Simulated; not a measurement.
# A sheet of GeCF2 under strain

A free-standing layer, 4 atoms in a cell of 3.325 × 3.325 Å at 120° (chair type), 3.75 Å between its outer nuclei, built from a prototype, its stability not tested in these runs. The program: PBE+D3(BJ), PAW, 420 eV, 9×9×1 mesh. It is strained by x per cent equally along both axes, atoms relaxed; y is the tensile stress along x per length. The small cell can't ripple, as a free sheet would under compression.

```
x (%) y (N/m)
 -4.0    -5.53
 -2.0    -2.50
  0.0    -0.02
  2.0     1.96
  4.0     3.50
  7.0        ?
```

Q: Fit y = c1 x + c2 x² to the other rows, give the stiffness, and predict the missing row.

A: Least squares on the rows shown. y = 1.126 x − 0.06368 x². The stiffness C11 + C12 is 100 c1 = 113 N/m. At x = 7.0 the fit asked for gives 4.76 N/m. The run gave 5.07 N/m, so the fit is 0.31 N/m too low, 2.9 % of the span of the series, against an rms of 0.02 N/m on the fitted rows. The row lies outside the fitted range. With a term in x³ added, a fit to the same known rows predicts 5.05 N/m, so most of the miss is curvature that the known rows already hold.

Wall times with 4 atoms in the input, where recorded: PBE+D3(BJ) cell relaxation, 17 s; PBE+D3(BJ) relaxation (5 runs), 30 to 45 s each. They ran on one thread (processor not recorded). Each time covers all that its run computed. The program was a development build.
